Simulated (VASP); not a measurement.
Set up this calculation in VASP 6.6.1, as the native input.

* Task: relaxation of cell and atoms
* Functional: PBE
* Potentials or basis: VASP PAW PBE potentials, release 64 (Cd, O)
* Cutoff: 520 eV
* k mesh: 10 × 10 × 10
* Occupations: gaussian, width 0.1 eV
* Spin: no spin polarisation
* Target pressure: 150 GPa
* Further INCAR settings: ALGO = Fast; EDIFF = 1e-07; IBRION = 2; EDIFFG = -0.002; NSW = 80; ISIF = 3
* Target pressure: 150 GPa

The structure of CdO lies in POSCAR:

```
CdO                                     
1.0
    2.6080982287      0.0000000000     -0.0000000000
    0.0000000000      2.6080982287      0.0000000000
    0.0000000000      0.0000000000      2.6080982287
  Cd              O             
     1     1
Direct
     0.0000000000000000    0.0000000000000000    0.0000000000000000
     0.5000000000000000    0.5000000000000000    0.5000000000000000
```

The cell was built by a generator and needn't be a form met in nature.

The input as run:

INCAR

```
SYSTEM = CdO
ALGO = Fast
EDIFF = 1E-7
EDIFFG = -0.002
ENCUT = 520
GGA = PE
IBRION = 2
ISIF = 3
ISMEAR = 0
LASPH = .True.
LCHARG = .False.
LREAL = .False.
LWAVE = .False.
NELM = 80
NSW = 80
PREC = Accurate
PSTRESS = 1500
SIGMA = 0.1
```

KPOINTS

```
k-points
0
Gamma
  10 10 10
  0 0 0
```

Potentials or basis: VASP PAW PBE potentials, release 64 (Cd, O).

The run is started by

```bash
$ cat potpaw_PBE.64/Cd/POTCAR potpaw_PBE.64/O/POTCAR > POTCAR
$ mpirun -np 1 vasp_std > vasp.out
```

Results of the run:

- Relaxed volume: 8.38 Å³/atom
- Relaxed cell: a = 2.559 Å, b = 2.559 Å, c = 2.559 Å, α = 90.00°, β = 90.00°, γ = 90.00°
- Space group after relaxing (to 0.05 Å): Pm-3m (No. 221)
- Energy change on relaxing (the enthalpy is what falls): +401.9 meV/atom
- Ionic steps: 5
- Pressure after relaxing: 150.0 GPa
- Band gap on the k mesh: 0.38 eV, indirect (least direct gap 2.80 eV)

Caveat: the cell is relaxed towards a set pressure, so the enthalpy falls and the energy may rise.

It took 26 s on 1 thread of Intel(R) Xeon(R) Platinum 8488C (Sapphire Rapids), on a shared host, peak memory 0.14 GiB.
